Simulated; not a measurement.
## Be3P: before and after

Method: DFT PBE, scalar-relativistic, plane waves, PAW. Settings: cutoff 420 eV, Γ-centred meshes no coarser than 0.19 Å⁻¹ for metals and 0.3 Å⁻¹ for insulators (2π included), Gaussian smearing.

The start was the AlF3 type (R-3c, No. 167), relaxed within its symmetry. A cell of 8 atoms (1 times the primitive one) was then disturbed at random, relaxed without symmetry and relaxed once more on a fine mesh. The k mesh leaves about 4 meV/atom of noise in metals.

Before:

Space group R-3c:H (No. 167). a = 4.992 Å, b = 4.992 Å, c = 13.107 Å, α = 90.00°, β = 90.00°, γ = 120.00°
```tsv
atom	site	symmetry	x	y	z
Be	18e	.2	0.2538	0.0000	0.2500
P	6b	-3.	0.6667	0.3333	0.3333
```

After:

Space group C2/c (No. 15). a = 7.593 Å, b = 5.124 Å, c = 4.425 Å, α = 90.00°, β = 112.49°, γ = 90.00°
```
atom site symmetry x y z
  Be    8f         1  0.7590  0.9021  0.7025
  Be    4e         2  0.5000  0.8738  0.2500
   P    4e         2  0.5000  0.7072  0.7500
```

Question: Is this a distortion of the same structure or a reconstruction, and what lowers the energy?

Answer: A reconstruction, from R-3c (No. 167) to C2/c (No. 15). Each Be has on average 8 Be contacts in place of 4, shorter on average (2.41 → 2.39 Å); each Be has on average 3 P contacts in place of 2, longer on average (2.19 → 2.35 Å).

Question: What does it gain?

Answer: 178 meV/atom, with the volume going from 11.79 to 9.94 Å³/atom. Against the elements the energy goes from 0.38 to 0.20 eV/atom, so the compound stays hypothetical.

Cost: 4 runs of about 5.5 core-minutes in all, on Intel Xeon 6975P-C (Granite Rapids) (shared hosts).